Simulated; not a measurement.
All numbers below come from DFT PBE, scalar-relativistic, plane waves, PAW. All cells share a 420 eV cutoff and Γ-centred k meshes spaced at most about 0.3 Å⁻¹ (about 0.25 or finer for metals, 2π included). No spin polarisation.

These are static total energies at zero pressure.

Problem. Order these relaxed structures of Hf3Si2F by energy, lowest first, with the energy over the lowest of them.
1.

```
Hf Si F
1.0
     4.54111    0.00000    0.00000
    -2.27055    3.93271    0.00000
     0.00000    0.00000    5.79006
Hf Si F
3 2 1
Direct
  0.00000 0.00000 0.50000
  0.33333 0.66667 0.00000
  0.33333 0.66667 0.50000
  0.66667 0.33333 0.27948
  0.66667 0.33333 0.72052
  0.00000 0.00000 0.00000
```

2.

```
Hf Si F
1.0
     6.54767    0.00000    0.00000
    -3.27384    5.67045    0.00000
     0.00000    0.00000    3.70951
Hf Si F
3 2 1
Direct
  0.50000 0.00000 0.50000
  0.50000 0.50000 0.50000
  0.00000 0.50000 0.50000
  0.33333 0.66667 0.00000
  0.66667 0.33333 0.00000
  0.00000 0.00000 0.00000
```

3.

```
Hf Si F
1.0
     5.43108    0.00000    0.00000
    -2.71554    4.70346    0.00000
     0.00000    0.00000    6.21343
Hf Si F
3 2 1
Cartesian
  2.7155 0.0000 3.1067
  -1.3578 2.3517 3.1067
  1.3578 2.3517 3.1067
  0.0000 0.0000 1.8602
  0.0000 0.0000 4.3533
  0.0000 0.0000 0.0000
```

Solution. 1 (0 meV/atom), 2 (304 meV/atom), 3 (533 meV/atom). Forms: cell 1 P-6m2; cell 2 P6/mmm; cell 3 P6/mmm. Cell 3 holds Si–Si pairs (shortest 2.49 Å) (bonds between like non-metal atoms; other contacts aren't counted). All come from invented guesses.

These runs have no spin–orbit coupling, which can matter for Hf. A magnetic state wasn't ruled out in cells without spin, among them P-6m2, P6/mmm at 23.0 Å³/atom, P6/mmm at 26.5 Å³/atom. Cells relaxed within their symmetry can be saddle points. Some types were kept out of the candidates beforehand, so the set may lack a known form.
